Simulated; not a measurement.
Level of theory: DFT PBE, scalar-relativistic, plane waves, PAW. All cells share a 420 eV cutoff and Γ-centred k meshes spaced at most about 0.3 Å⁻¹ (about 0.25 or finer for metals, 2π included). No spin polarisation.

Temperature and zero-point effects are left out.

Question: Which of these relaxed structures of Sr2I is the lowest in energy?
A.

```
CELL_PARAMETERS angstrom
7.57093 0.00000 0.00000
0.00000 8.99858 0.00000
0.00000 0.00000 4.27273
ATOMIC_POSITIONS crystal
Sr 0.30717 0.83504 0.50000
Sr 0.80717 0.66496 0.00000
Sr 0.69283 0.16496 0.50000
Sr 0.19283 0.33504 0.00000
I 0.50000 0.50000 0.50000
I 0.00000 0.00000 0.00000
```

B.

```
CELL_PARAMETERS angstrom
6.63790 0.00000 0.00000
-3.31895 5.74859 0.00000
0.00000 0.00000 4.07377
ATOMIC_POSITIONS crystal
Sr 0.33333 0.66667 0.50000
Sr 0.66667 0.33333 0.50000
I 0.00000 0.00000 0.00000
```

C.

```
CELL_PARAMETERS angstrom
0.00000 4.16941 4.16941
4.16941 0.00000 4.16941
4.16941 4.16941 0.00000
ATOMIC_POSITIONS crystal
Sr 0.25000 0.25000 0.25000
Sr 0.75000 0.75000 0.75000
I 0.00000 0.00000 0.00000
```

Answer: A. The next of these, C, lies 272 meV/atom higher. Forms: A anti-CaCl2 type, Pnnm; C anti-fluorite type, Fm-3m; B P6/mmm. Counting I atoms around Sr (those within 1.25 times the shortest such distance or 1.15 times the sum of covalent radii; the shortest distance is added where it is long for a bond): A has Sr 3; C has Sr 4; B has Sr 6 from 4.3 Å. All come from invented guesses. The lowest form computed isn't among them: it has the anti-cadmium iodide type, space group P-3m1 (No. 164), 45.8 Å³/atom and lies 146 meV/atom below the best shown.

Spin–orbit coupling, which can matter for I, is left out. In Fm-3m, P6/mmm an odd number of electrons in the primitive cell allows no gap without spin; a larger cell or a magnetic state could open one. A magnetic state wasn't ruled out in cells without spin, among them Pnnm, Fm-3m, P6/mmm. Cells relaxed within their symmetry can be saddle points. Some candidate types were left out of the draw beforehand, so a known form may be missing.
